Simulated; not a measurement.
The calculation used DFT PBE, scalar-relativistic, plane waves, PAW. All cells share a 420 eV cutoff and Γ-centred k meshes spaced at most about 0.3 Å⁻¹ (about 0.25 or finer for metals, 2π included). Spin is collinear.

Temperature and zero-point effects are left out.

Question: Which of these relaxed structures of WBr2F2 is the lowest in energy?
1.
(parallel moments up to 1.6 μB)
```
CELL_PARAMETERS angstrom
4.16671 0.00000 0.00000
-2.08335 3.60847 0.00000
0.00000 0.00000 6.36139
ATOMIC_POSITIONS crystal
W 0.00000 0.00000 0.00000
Br 0.33333 0.66667 0.18073
Br 0.66667 0.33333 0.81927
F 0.66667 0.33333 0.29522
F 0.33333 0.66667 0.70478
```

2.
(parallel moments up to 0.5 μB)
```
CELL_PARAMETERS angstrom
-1.58803 1.58803 7.60436
1.58803 -1.58803 7.60436
1.58803 1.58803 -7.60436
ATOMIC_POSITIONS crystal
W 0.00000 0.00000 0.00000
Br 0.39455 0.39455 0.00000
Br 0.60545 0.60545 0.00000
F 0.75000 0.25000 0.50000
F 0.25000 0.75000 0.50000
```

3.
(parallel moments up to 1.3 μB)
```
CELL_PARAMETERS angstrom
4.38943 0.00000 0.00000
-2.19471 3.80136 0.00000
0.00000 0.00000 5.21576
ATOMIC_POSITIONS crystal
W 0.66667 0.33333 0.00000
Br 0.66667 0.33333 0.50000
Br 0.33333 0.66667 0.00000
F 0.00000 0.00000 0.78258
F 0.00000 0.00000 0.21742
```

4.
(parallel moments up to 1.1 μB)
```
CELL_PARAMETERS angstrom
3.71589 0.00000 0.00000
-1.85794 3.21805 0.00000
0.00000 0.00000 8.25131
ATOMIC_POSITIONS crystal
W 0.00000 0.00000 0.50000
Br 0.33333 0.66667 0.78646
Br 0.66667 0.33333 0.21354
F 0.33333 0.66667 0.44423
F 0.66667 0.33333 0.55577
```

Answer: 4. The next of these, cell 3, lies 221 meV/atom higher. Forms: cell 4 P-3m1; cell 3 P-6m2; cell 1 P-3m1; cell 2 I4/mmm. Counting Br or F atoms around W (for each partner element, those within 1.25 times its shortest distance or 1.15 times the sum of covalent radii, where it is the nearest in units of that sum or under 1.3; a plus sign parts groups by distance over the sum of covalent radii): cell 4 has W 12; cell 3 has W 5+6; cell 1 has W 6; cell 2 has W 8. All come from invented guesses.

No dispersion correction is applied, so the spacing and binding between layers, chains or molecules are poorly described (P-3m1 at 19.7 Å³/atom, P-3m1 at 19.1 Å³/atom, I4/mmm), and this can change margins and order among such cells. Spin–orbit coupling, which can matter for W, is left out. The magnetic state reached may not be the lowest. Cells relaxed within their symmetry can be saddle points. Some structure types and database cells were kept out of the candidates from the start, so a known form may be missing.
